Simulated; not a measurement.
# Rb2S3: a short molecular-dynamics run

A trajectory of Rb2S3, an element-swapped structure with 10 atoms that was not relaxed first: 30 steps of 0.5 fs at constant energy, with velocities drawn for 300 K.

Method: DFT PBE, plane waves, PAW, scalar-relativistic, no spin polarisation.

## 1. The starting structure

The cell holds 10 atoms (Rb4S6): a = 6.682 Å, b = 6.682 Å, c = 7.940 Å, α = 90.00°, β = 90.00°, γ = 109.81°.

As a file:

```xyz
10
Lattice="3.8419 5.4674 0.0000 3.8419 -5.4674 0.0000 0.0000 0.0000 -7.9398" Properties=species:S:1:pos:R:3 pbc="T T T"
Rb    3.8419    0.8037   -2.5852
Rb    3.8419   -0.8037   -6.5551
Rb    3.8419   -4.3881   -0.3589
Rb    3.8419    4.3881   -4.3288
S     3.8419    3.1656    0.0000
S     3.8419   -3.1656   -3.9699
S     1.7727   -1.8185   -1.3109
S     5.9112    1.8185   -5.2808
S     5.9112   -1.8185   -1.3109
S     1.7727    1.8185   -5.2808
```

## 2. Molecular dynamics

input.yaml

```yaml
crystal:
  lattice:
    - [3.841937, 5.46739, 0.0]
    - [3.841937, -5.46739, 0.0]
    - [0.0, 0.0, -7.939843]
  atoms:
    - { symbol: Rb, position: [0.5735, 0.4265, 0.3256] }
    - { symbol: Rb, position: [0.4265, 0.5735, 0.8256] }
    - { symbol: Rb, position: [0.0987, 0.9013, 0.0452] }
    - { symbol: Rb, position: [0.9013, 0.0987, 0.5452] }
    - { symbol: S, position: [0.7895, 0.2105, 0.0] }
    - { symbol: S, position: [0.2105, 0.7895, 0.5] }
    - { symbol: S, position: [0.0644, 0.397, 0.1651] }
    - { symbol: S, position: [0.9356, 0.603, 0.6651] }
    - { symbol: S, position: [0.603, 0.9356, 0.1651] }
    - { symbol: S, position: [0.397, 0.0644, 0.6651] }
kpoints:
  mp_grid: { grid: [3, 3, 2] }
magnetization:
  spin_polarized: false
scf:
  occupations: { method: fermi_dirac, width: 0.05 }
hamiltonian:
  pseudopotentials: { kind: paw }
  xc: pbe
basis:
  ecutwfc: 420
md:
  timestep: 0.5
  n_steps: 30
  ensemble: nve
  temperature: 300.0
  initial_velocities: maxwell_boltzmann
  seed: 933854
```

Started as:

```
dft run input.yaml --threads 2 --pin off --max-ram 2560MiB --backend cpu --events-out ev --progress --plain --runs-dir out
```

Log (excerpt; [...] marks lines left out):

```text
Warning: md: disabling space-group detection — thermal motion breaks the input geometry's symmetry, so no spatial operation reduces the k-mesh or symmetrises the density; time reversal is kept, so that k and −k are solved as one point where they differ and the mesh holds both, and exact [...]
Warning: RAYON_NUM_THREADS=2 ignored (pool sized by the plan → 2); use --threads N
[...]
Pseudopotentials: kind: paw
Pseudopotential: Rb, paw, valence charge 9, recommended cutoff 420 eV (normal), Rb.paw
Pseudopotential: S, paw, valence charge 6, recommended cutoff 420 eV (normal), S.paw
Functional definition: PBE
[...]
Crystal: 10 atoms, lattice volume = 333.559 Å³
Basis set: ecut = 420 eV, 6517 PW (Γ), exchange–correlation on 90×90×108 points (8 copies of the dense FFT grid, shifted against one another)
Bands: 46, of which v1, the nominal top of the filled ones, is band 36 counted from 1 (35 counted from 0)
Symmetry: 1 space group operations
k-points: 10 of 18 (time reversal used)
[...]
SCF iter   1: F=—  HF=-18489.202469 eV  |F-HF|=—  |Δ(HF+E_count)|=         —  Δρ=1.02e-3  dr2=2.74e-3  ethr=1.77e-3  ⟨swp⟩=9.0  Hψ=2128  notcnv=0  defer=8
[...]
md step     0: t =     0.00 fs  T =   300.0 K  F+E_penalty+E_count = -18489.20614465 eV  E_kin = 0.349002 eV  conserved = -18488.85714265 eV  (7 SCF iters)
[...]
md step     7: t =     3.50 fs  T =   353.0 K  F+E_penalty+E_count = -18489.26786415 eV  E_kin = 0.410705 eV  conserved = -18488.85715866 eV  (2 SCF iters)
[...]
md step    14: t =     7.00 fs  T =   435.3 K  F+E_penalty+E_count = -18489.36361418 eV  E_kin = 0.506427 eV  conserved = -18488.85718738 eV  (2 SCF iters)
[...]
md step    21: t =    10.50 fs  T =   528.0 K  F+E_penalty+E_count = -18489.47144970 eV  E_kin = 0.614222 eV  conserved = -18488.85722732 eV  (2 SCF iters)
[...]
md step    28: t =    14.00 fs  T =   605.6 K  F+E_penalty+E_count = -18489.56179796 eV  E_kin = 0.704526 eV  conserved = -18488.85727167 eV  (2 SCF iters)
md step    29: t =    14.50 fs  T =   613.8 K  F+E_penalty+E_count = -18489.57138960 eV  E_kin = 0.714112 eV  conserved = -18488.85727762 eV  (2 SCF iters)
[...]
md step    30: t =    15.00 fs  T =   621.1 K  F+E_penalty+E_count = -18489.57987983 eV  E_kin = 0.722597 eV  conserved = -18488.85728332 eV  (7 SCF iters)
SCF converged after 7 iterations
Free energy (F): -18489.579880 eV
[...]
E sigma→0 (E₀):  -18489.579876 eV
Entropy (-TS):   -0.000007 eV (-0.001 meV/atom)
Fermi energy:    4.304888 eV
[...]
--- Forces (eV/Å), atoms counted from 1 ---
  atom   1  Rb    -0.02878495     0.07454226     0.03461898
  atom   2  Rb    -0.00652389    -0.14148596     0.00895911
  atom   3  Rb     0.02890438     0.07494953     0.02832684
  atom   4  Rb     0.04691881     0.04057114    -0.01391526
  atom   5  S     -0.35017860     0.33867035    -0.47510006
  atom   6  S     -0.32675730    -0.22789035    -0.58716298
  atom   7  S     -0.07749383    -0.02825256     0.03644384
  atom   8  S      0.92004149     0.05540799     0.42855446
[...]
--- MD trajectory: 30 steps, t = 0.0 → 15.0 fs ---
  final state: T = 621.1 K   F+E_penalty+E_count = -18489.57987983 eV   E_kin = 0.722597 eV
  conserved energy: peak-to-peak 1.407e-4 eV (1.407e-5 eV/atom) over 15.0 fs
```

Run time: 81 s. Hardware: 2 threads of Intel Xeon Platinum 8375C at 2.90GHz (Ice Lake), shared host; peak memory 0.67 GiB.

## 3. Frames and traces

One step in 2; energies are changes from step 0; msd is the mean square displacement from the start, the centre of mass held:

| time (fs) | T (K) | potential energy change (meV/atom) | total energy change (meV/atom) | msd S (Å²) | msd Rb (Å²) |
| --- | --- | --- | --- | --- | --- |
| 0.0 | 300 | 0.0 | 0.00 | 0.000 | 0.000 |
| 1.0 | 311 | -1.3 | 0.00 | 0.000 | 0.000 |
| 2.0 | 326 | -3.0 | 0.00 | 0.000 | 0.000 |
| 3.0 | 343 | -5.0 | 0.00 | 0.000 | 0.000 |
| 4.0 | 363 | -7.4 | 0.00 | 0.000 | 0.000 |
| 5.0 | 386 | -10.0 | 0.00 | 0.001 | 0.000 |
| 6.0 | 410 | -12.8 | 0.00 | 0.001 | 0.000 |
| 7.0 | 435 | -15.7 | 0.00 | 0.001 | 0.000 |
| 8.0 | 462 | -18.8 | -0.01 | 0.002 | 0.000 |
| 9.0 | 489 | -21.9 | -0.01 | 0.002 | 0.001 |
| 10.0 | 515 | -25.0 | -0.01 | 0.003 | 0.001 |
| 11.0 | 541 | -28.0 | -0.01 | 0.004 | 0.001 |
| 12.0 | 565 | -30.8 | -0.01 | 0.005 | 0.001 |
| 13.0 | 587 | -33.4 | -0.01 | 0.006 | 0.001 |
| 14.0 | 606 | -35.6 | -0.01 | 0.007 | 0.002 |
| 15.0 | 621 | -37.4 | -0.01 | 0.008 | 0.002 |

time (fs), T (K) and a bar:
```
      0.0        300 
      0.5        305 
      1.5        318 ##
      2.0        326 ##
      2.5        334 ###
      3.5        353 #####
      4.0        363 ######
      4.5        374 #######
      5.0        386 ########
      6.0        410 ##########
      6.5        422 ###########
      7.0        435 #############
      8.0        462 ###############
      8.5        475 ################
      9.0        489 ##################
     10.0        515 ####################
     10.5        528 #####################
     11.0        541 ######################
     11.5        553 ########################
     12.5        576 ##########################
     13.0        587 ###########################
     13.5        596 ############################
     14.5        614 #############################
     15.0        621 ##############################
```

Pair distribution over the second half of the run:

| r (Å) | g S–S |
| --- | --- |
| 0.68 | 0.00 |
| 0.84 | 0.00 |
| 1.00 | 0.00 |
| 1.16 | 0.00 |
| 1.32 | 0.00 |
| 1.48 | 0.00 |
| 1.64 | 0.00 |
| 1.80 | 0.00 |
| 1.96 | 0.00 |
| 2.12 | 5.21 |
| 2.28 | 4.01 |
| 2.44 | 0.00 |
| 2.60 | 0.00 |
| 2.76 | 0.00 |
| 2.92 | 0.00 |
| 3.08 | 0.00 |

First peaks of g(r) (not always the tallest), and, where a minimum follows, the mean number of second-named atoms round a first-named one up to the next minimum:

| pair | peak (Å) | height | minimum (Å) | neighbours |
| --- | --- | --- | --- | --- |
| S–S | 2.20 | 7.8 | 2.44 | 1.3 |

## 4. Snapshots as a file

Positions (Å) and forces (eV/Å):

```xyz
10
Lattice="3.842 5.467 0.000 3.842 -5.467 0.000 0.000 0.000 -7.940" Properties=species:S:1:pos:R:3:forces:R:3 pbc="T T T" time_fs=2.0 T=326 dE=-0.0302
Rb    3.848    0.806   -2.586   -0.004    0.128    0.011
Rb    3.842   -0.799   -6.556   -0.001   -0.138    0.007
Rb    3.841   -4.391   -0.359    0.004    0.016    0.018
Rb    3.837    4.386   -4.326    0.006    0.000    0.013
S     3.845    3.161   -0.005   -0.017    0.701   -1.708
S     3.841   -3.170   -3.981   -0.023   -0.671   -1.710
S     1.770   -1.819   -1.300   -0.963   -0.286    0.824
S     5.901    1.821   -5.285    1.041    0.276    0.857
S     5.918   -1.817   -1.314    0.974   -0.297    0.860
S     1.775    1.819   -5.275   -1.017    0.271    0.829
10
Lattice="3.842 5.467 0.000 3.842 -5.467 0.000 0.000 0.000 -7.940" Properties=species:S:1:pos:R:3:forces:R:3 pbc="T T T" time_fs=4.0 T=363 dE=-0.0737
Rb    3.855    0.809   -2.586   -0.009    0.121    0.014
Rb    3.843   -0.794   -6.556   -0.002   -0.141    0.006
Rb    3.840   -4.395   -0.358    0.009    0.024    0.019
Rb    3.831    4.383   -4.323    0.012    0.007    0.009
S     3.848    3.157   -0.012   -0.040    0.690   -1.616
S     3.841   -3.175   -3.993   -0.048   -0.632   -1.622
S     1.766   -1.819   -1.289   -0.899   -0.273    0.759
S     5.891    1.824   -5.288    1.061    0.255    0.827
S     5.926   -1.816   -1.316    0.926   -0.297    0.833
S     1.776    1.820   -5.269   -1.010    0.244    0.770
10
Lattice="3.842 5.467 0.000 3.842 -5.467 0.000 0.000 0.000 -7.940" Properties=species:S:1:pos:R:3:forces:R:3 pbc="T T T" time_fs=5.5 T=398 dE=-0.1135
Rb    3.859    0.811   -2.586   -0.012    0.115    0.017
Rb    3.843   -0.790   -6.556   -0.002   -0.143    0.005
Rb    3.840   -4.397   -0.358    0.012    0.031    0.021
Rb    3.827    4.382   -4.320    0.017    0.013    0.007
S     3.850    3.154   -0.018   -0.062    0.673   -1.526
S     3.840   -3.180   -4.004   -0.070   -0.597   -1.537
S     1.763   -1.820   -1.280   -0.838   -0.257    0.698
S     5.885    1.826   -5.290    1.068    0.236    0.797
S     5.933   -1.815   -1.317    0.881   -0.292    0.803
S     1.776    1.821   -5.263   -0.993    0.220    0.715
10
Lattice="3.842 5.467 0.000 3.842 -5.467 0.000 0.000 0.000 -7.940" Properties=species:S:1:pos:R:3:forces:R:3 pbc="T T T" time_fs=7.5 T=448 dE=-0.1728
Rb    3.866    0.814   -2.586   -0.016    0.108    0.021
Rb    3.843   -0.786   -6.557   -0.003   -0.144    0.005
Rb    3.839   -4.400   -0.358    0.015    0.040    0.022
Rb    3.822    4.379   -4.317    0.023    0.019    0.003
S     3.853    3.151   -0.028   -0.099    0.638   -1.377
S     3.840   -3.186   -4.020   -0.106   -0.540   -1.398
S     1.757   -1.821   -1.267   -0.735   -0.229    0.600
S     5.878    1.829   -5.292    1.065    0.207    0.745
S     5.943   -1.814   -1.317    0.809   -0.280    0.751
S     1.776    1.823   -5.255   -0.954    0.183    0.627
10
Lattice="3.842 5.467 0.000 3.842 -5.467 0.000 0.000 0.000 -7.940" Properties=species:S:1:pos:R:3:forces:R:3 pbc="T T T" time_fs=9.5 T=502 dE=-0.2349
Rb    3.872    0.816   -2.587   -0.020    0.099    0.024
Rb    3.843   -0.781   -6.557   -0.004   -0.145    0.006
Rb    3.838   -4.404   -0.358    0.019    0.049    0.024
Rb    3.816    4.377   -4.314    0.029    0.026   -0.001
S     3.856    3.149   -0.040   -0.148    0.585   -1.191
S     3.839   -3.193   -4.038   -0.150   -0.473   -1.228
S     1.750   -1.823   -1.253   -0.605   -0.191    0.481
S     5.872    1.832   -5.292    1.049    0.173    0.680
S     5.954   -1.814   -1.316    0.720   -0.261    0.684
S     1.774    1.825   -5.246   -0.891    0.138    0.521
10
Lattice="3.842 5.467 0.000 3.842 -5.467 0.000 0.000 0.000 -7.940" Properties=species:S:1:pos:R:3:forces:R:3 pbc="T T T" time_fs=11.0 T=541 dE=-0.2800
Rb    3.876    0.818   -2.587   -0.022    0.093    0.027
Rb    3.844   -0.778   -6.557   -0.005   -0.145    0.006
Rb    3.838   -4.406   -0.358    0.022    0.056    0.025
Rb    3.812    4.375   -4.312    0.034    0.030   -0.004
S     3.858    3.148   -0.050   -0.193    0.533   -1.026
S     3.838   -3.199   -4.052   -0.190   -0.415   -1.078
S     1.745   -1.824   -1.242   -0.486   -0.156    0.376
S     5.869    1.835   -5.292    1.027    0.144    0.622
S     5.963   -1.814   -1.315    0.642   -0.241    0.622
S     1.771    1.827   -5.239   -0.828    0.100    0.429
10
Lattice="3.842 5.467 0.000 3.842 -5.467 0.000 0.000 0.000 -7.940" Properties=species:S:1:pos:R:3:forces:R:3 pbc="T T T" time_fs=13.0 T=587 dE=-0.3335
Rb    3.883    0.821   -2.587   -0.026    0.084    0.031
Rb    3.844   -0.773   -6.558   -0.006   -0.143    0.007
Rb    3.837   -4.409   -0.357    0.025    0.066    0.027
Rb    3.807    4.373   -4.309    0.040    0.035   -0.009
S     3.860    3.148   -0.064   -0.265    0.446   -0.771
S     3.837   -3.207   -4.072   -0.253   -0.327   -0.849
S     1.737   -1.826   -1.227   -0.299   -0.098    0.217
S     5.865    1.839   -5.291    0.982    0.102    0.532
S     5.976   -1.815   -1.313    0.520   -0.208    0.524
S     1.768    1.829   -5.229   -0.720    0.044    0.290
10
Lattice="3.842 5.467 0.000 3.842 -5.467 0.000 0.000 0.000 -7.940" Properties=species:S:1:pos:R:3:forces:R:3 pbc="T T T" time_fs=15.0 T=621 dE=-0.3737
Rb    3.889    0.824   -2.587   -0.029    0.075    0.035
Rb    3.844   -0.769   -6.558   -0.007   -0.141    0.009
Rb    3.836   -4.412   -0.357    0.029    0.075    0.028
Rb    3.802    4.371   -4.306    0.047    0.041   -0.014
S     3.862    3.148   -0.079   -0.350    0.339   -0.475
S     3.835   -3.215   -4.093   -0.327   -0.228   -0.587
S     1.729   -1.828   -1.213   -0.077   -0.028    0.036
S     5.863    1.843   -5.290    0.920    0.055    0.429
S     5.989   -1.815   -1.311    0.376   -0.166    0.408
S     1.763    1.831   -5.219   -0.582   -0.020    0.131
```

## 5. Summary of results

```
                             quantity                          value
                               length             30 steps of 0.5 fs
     temperature, first and last step                  300 and 621 K
             temperature, second half  mean 542 K, from 448 to 621 K
        potential energy, second half    -28 meV/atom from the start
   largest change of the total energy                  0.01 meV/atom
mean square displacement, second half           S 0.004, Rb 0.001 Å²
```

What this shows: The temperature starts at 300 K and averages 542 K in the second half, where it still rises, from 448 to 621 K; the start was no minimum (force components up to 1.8 eV/Å), and the potential energy that it sheds (28 meV/atom) turns into motion. The total energy strays from its start by at most 0.01 meV/atom, under 0.1 % of the mean kinetic energy, so a step of 0.5 fs is short enough over this time. No atom gets farther than 0.13 Å from its start, with the drift of the whole removed, against a typical distance of 2.3 Å between sites at the start. Averages from a run of 15 fs with 10 atoms are rough.
